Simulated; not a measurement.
Theory: DFT PBE, scalar-relativistic, plane waves, PAW. All cells share a 420 eV cutoff and Γ-centred k meshes spaced at most about 0.3 Å⁻¹ (about 0.25 or finer for metals, 2π included). No spin polarisation.

Each guess is relaxed in cell and atoms at zero pressure, on a coarse mesh first where it starts far from rest and then on a converged one. The steps can't lower the symmetry of the start, but it can rise. Energies are static (0 K, no zero-point motion).

Two unrelaxed guesses for SiC₄:

Guess 1.

```yaml
crystal:
  lattice:
    - [-2.55854, 2.55854, 2.55854]
    - [2.55854, -2.55854, 2.55854]
    - [2.55854, 2.55854, -2.55854]
  atoms:
    - { symbol: Si, position: [0.00000, 0.00000, 0.00000] }
    - { symbol: C, position: [0.00000, 0.00000, 0.50000] }
    - { symbol: C, position: [0.50000, 0.00000, 0.00000] }
    - { symbol: C, position: [0.00000, 0.50000, 0.00000] }
    - { symbol: C, position: [0.50000, 0.50000, 0.50000] }
```

Guess 2.

```yaml
crystal:
  lattice:
    - [1.68813, 0.97464, 5.51340]
    - [-1.68813, 0.97464, 5.51340]
    - [0.00000, -1.94928, 5.51340]
  atoms:
    - { symbol: Si, position: [0.00000, 0.00000, 0.00000] }
    - { symbol: C, position: [0.62500, 0.62500, 0.62500] }
    - { symbol: C, position: [0.12500, 0.12500, 0.12500] }
    - { symbol: C, position: [0.87500, 0.87500, 0.87500] }
    - { symbol: C, position: [0.37500, 0.37500, 0.37500] }
```

Question: Where do they end, and which end is lower?

Answer: Guess 2 ends lower, by 1.07 eV/atom. Guess 1: Im-3m at 13.4 Å³/atom → Im-3m at 8.4 Å³/atom; Guess 2: R-3m at 10.9 Å³/atom → R-3m at 11.8 Å³/atom. Counting C atoms around Si (those within 1.25 times the shortest such distance or 1.15 times the sum of covalent radii, 1.27 where that leaves under three), the end of guess 1 has Si 8 and the end of guess 2 has Si 6. The end of guess 2 holds C–C nets (shortest 1.52 Å); in the end of guess 1 the shortest C–C distance is 2.19 Å. End of guess 1. Conventional cell: a = 4.376 Å. Si is surrounded by 8 C at 1.90 Å; C is surrounded by 2 Si at 1.90 Å and 6 C at 2.19 Å. End of guess 2. Conventional cell: a = 2.640 Å, c = 29.420 Å. Si is surrounded by 6 C at 1.90 Å; C on its first site is surrounded by 3 Si at 1.90 Å; C on its second site has 3 C at 1.52 Å.

Ends held by symmetry can be saddle points. Neither end is the lowest form computed: that has space group P6_3/mmc (No. 194) and lies 1.47 eV/atom below the better end. Even the lowest of the cells shown lies +1.67 eV/atom against the elements. No dispersion correction is applied, so the spacing and binding between layers, chains or molecules are poorly described (R-3m), and this can change margins and order among such cells. Some types were kept out of the candidates beforehand, so the set may lack a known form.
